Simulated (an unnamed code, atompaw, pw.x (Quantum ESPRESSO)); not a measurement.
**nitrogen: does the PAW (atompaw) potential hold in the solid?**

```
Element                 : N (Z = 7)
Generator               : atompaw 4.2.0.5
Type                    : PAW
Functional              : PBEsol
Relativity              : scalar-relativistic
Frozen core             : [He]
Valence charge          : 5
Reference configuration : 2s1 2p4
Partial waves           : 2s (bound): rc 1.15 bohr; 2s channel at 2.05 Ry: rc 1.15 bohr; 2p (bound): rc 2.80 bohr; 2p channel at 1.2 Ry: rc 2.70 bohr; 3d channel at 0.4 Ry: rc 2.80 bohr; 3d channel at 1.5 Ry: rc 2.80 bohr
Local potential         : troulliermartins scheme with l = 3 at -0.5 Ry, radius 2.65 bohr
Core correction         : smooth core density matched at 1.90 bohr
Augmentation charge     : sinc compensation charge, radius 2.20 bohr; PAW radius 2.80 bohr; waves and projectors: custom polynom vanderbiltortho
```

Atomic tests: cutoffs needed: 12 Ry and 35 Ry (the cutoffs (Ry, on a coarse ladder) from which the occupation-weighted sum of valence levels, in a spherical-Bessel basis at the reference potential, stays within 10 and 1 mRy of its value at 400 Ry); ghost test: no extra level below or beside the all-electron valence levels (s, p, d, f tested) (spherical-Bessel basis up to 400 Ry, 20 bohr box); lowest eigenvalue of the overlap operator: 0.75 (s channel).

Crystal test: fcc N in pw.x 7.5, no spin, 18³ k-points, Fermi–Dirac smearing 0.01 Ry, cutoffs 45/450 Ry. The lattice is a test structure that the element need not adopt, and mesh and smearing are coarse. Spin polarisation is left out.

pw.x input:

```
&control
  calculation='scf', prefix='x', pseudo_dir='./', outdir='./tmp', tstress=.true., disk_io='none'
/
&system
  ibrav=0, nat=1, ntyp=1, ecutwfc=45, ecutrho=450, nbnd=9,
  occupations='smearing', smearing='fd', degauss=0.01
/
&electrons
  conv_thr=1e-09, mixing_beta=0.4, electron_maxstep=70
/
ATOMIC_SPECIES
N 1.0 N.UPF
CELL_PARAMETERS angstrom
  0.00000000 1.53368245 1.53368245
  1.53368245 0.00000000 1.53368245
  1.53368245 1.53368245 0.00000000
ATOMIC_POSITIONS crystal
N 0.0000 0.0000 0.0000
K_POINTS automatic
18 18 18 0 0 0
```

```bash
pw.x < N.scf.in > N.scf.out
```

Q: How does the run end?

A: It converges; the pressure is 23.16 GPa against 0.53 GPa from all-electron LAPW. The largest radius (2.80 bohr) exceeds half the bond length (2.05 bohr), so the spheres overlap, which is one possible source of error among others. This is a poor potential for the solid. The log shows:

```
     scf convergence threshold =      1.0E-09
     Exchange-correlation= SLA PW PSX PSC
     number of k points=   195  Fermi-Dirac smearing, width (Ry)=  0.0100
     iteration #  1     ecut=    45.00 Ry     beta= 0.40
     total energy              =     -27.46032621 Ry
     estimated scf accuracy    <       0.01004448 Ry
     iteration #  2     ecut=    45.00 Ry     beta= 0.40
     total energy              =     -27.46250019 Ry
     estimated scf accuracy    <       0.00422226 Ry
     iteration #  3     ecut=    45.00 Ry     beta= 0.40
     total energy              =     -27.46306079 Ry
     estimated scf accuracy    <       0.00003132 Ry
     iteration #  4     ecut=    45.00 Ry     beta= 0.40
     total energy              =     -27.46311056 Ry
     estimated scf accuracy    <       0.00000195 Ry
     iteration #  5     ecut=    45.00 Ry     beta= 0.40
     total energy              =     -27.46310632 Ry
     estimated scf accuracy    <       0.00000163 Ry
     iteration #  6     ecut=    45.00 Ry     beta= 0.40
     total energy              =     -27.46310843 Ry
     estimated scf accuracy    <       0.00000014 Ry
     iteration #  7     ecut=    45.00 Ry     beta= 0.40
     total energy              =     -27.46310842 Ry
     estimated scf accuracy    <       0.00000001 Ry
     iteration #  8     ecut=    45.00 Ry     beta= 0.40
     the Fermi energy is     9.2192 ev
!    total energy              =     -27.46310843 Ry
     estimated scf accuracy    <          4.0E-11 Ry
     smearing contrib. (-TS)   =      -0.00292847 Ry
     The total energy is F=E-TS. E is the sum of the following terms:
     one-electron contribution =       3.52977087 Ry
     hartree contribution      =       1.46070034 Ry
     xc contribution           =      -4.56992289 Ry
     ewald contribution        =     -19.77433892 Ry
     one-center paw contrib.   =      -8.10638937 Ry
     convergence has been achieved in   8 iterations
          total   stress  (Ry/bohr**3)                   (kbar)     P=      231.55
     Message from routine punch:
     Nothing written, as per user request (disk_io='none')
```

Run time: one of the runs behind this, made with atompaw, took 1.1 s on one thread of Intel Xeon 6975P-C. Command: `atompaw < N.input > N.log`. The machine was shared, so the time is rough.
